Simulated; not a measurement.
Computed with DFT PBE, scalar-relativistic, plane waves, PAW. All cells share a 420 eV cutoff and Γ-centred k meshes spaced about 0.3 Å⁻¹ or finer (0.25 for metals, 2π included). No spin polarisation.

Relaxed structures of Si₃Sn₄, with energies over the first row. Coordination counts Si atoms around Sn (those within 1.25 times the shortest such distance or 1.15 times the sum of covalent radii; the shortest distance is added where it is long for a bond; a slash parts the counts of unlike sites).

| # | form | sites | V (Å³/atom) | coordination | ΔE (meV/atom) |
| --- | --- | --- | --- | --- | --- |
| 1 | R32 | Si 9d; Sn 9d, 3b | 23.7 | Sn 2/6 from 3.2 Å | 0 |
| 2 | Cmmm | Si 4f, 2a; Sn 4h, 4i | 25.1 | Sn 4/5 | 3 |
| 3 | P-3m1 | Si 2c, 1b; Sn 2d, 2d | 24.3 | Sn 3/6 | 7 |
| 4 | P-43m | Si 3d; Sn 4e | 29.5 | Sn 3 | 8 |
| 5 | R-3m | Si 6c, 3a; Sn 6c, 6c | 28.5 | Sn 4 | 13 |

A further structure, relaxed alike:

Space group P6/mmm (No. 191). a = 5.481 Å, b = 5.481 Å, c = 6.086 Å, α = 90.00°, β = 90.00°, γ = 120.00°
| atom | site | symmetry | x | y | z |
| --- | --- | --- | --- | --- | --- |
| Si | 3f | mmm | 0.0000 | 0.5000 | 0.0000 |
| Sn | 2e | 6mm | 0.0000 | 0.0000 | 0.2489 |
| Sn | 2d | -6m2 | 0.3333 | 0.6667 | 0.5000 |

Problem. Where does it fall in the ranking, and at what energy?

Solution. It is the highest, 69 meV/atom above row 1, with space group P6/mmm (No. 191) and 22.6 Å³/atom. Counting Si atoms around Sn, this cell has Sn 6 from 3.1 Å/6 from 3.4 Å and row 1 has Sn 2/6 from 3.2 Å. Si is surrounded by 4 Si at 2.74 Å, 4 Sn at 3.13 Å and 4 Sn at 3.43 Å; Sn on a site of symmetry 6mm has 2 Sn at 3.03–3.06 Å, 6 Si at 3.13 Å and 6 Sn at 3.51 Å; Sn on a site of symmetry -6m2 is surrounded by 3 Sn at 3.16 Å, 6 Si at 3.43 Å and 6 Sn at 3.51 Å.

Even the lowest cell shown lies +0.33 eV/atom against the elements' standard structures at this level. For metals, differences of a few meV/atom aren't resolved. With atoms moved at random, row 3 (by 55 meV/atom) fell into a lower structure and row 2 came back. Row 1, row 4, row 5 and the further cell had no clear such test and can be saddle points. Some candidate types were left out of the draw beforehand, so a known form may be missing.

Time and hardware: 6 of the runs behind this (PBE cell relaxation; inputs of 7 atoms) took 57 s to 8.9 min of wall time each (median 4.3 min), on one thread of Intel Xeon at 2.7 GHz. Launch command: `dft run input.yaml --threads 1 --pin off --max-ram 2560MiB --backend cpu --events-out ev --progress --plain --runs-dir out`. The hosts were shared, so the times are rough. The program was a development build.
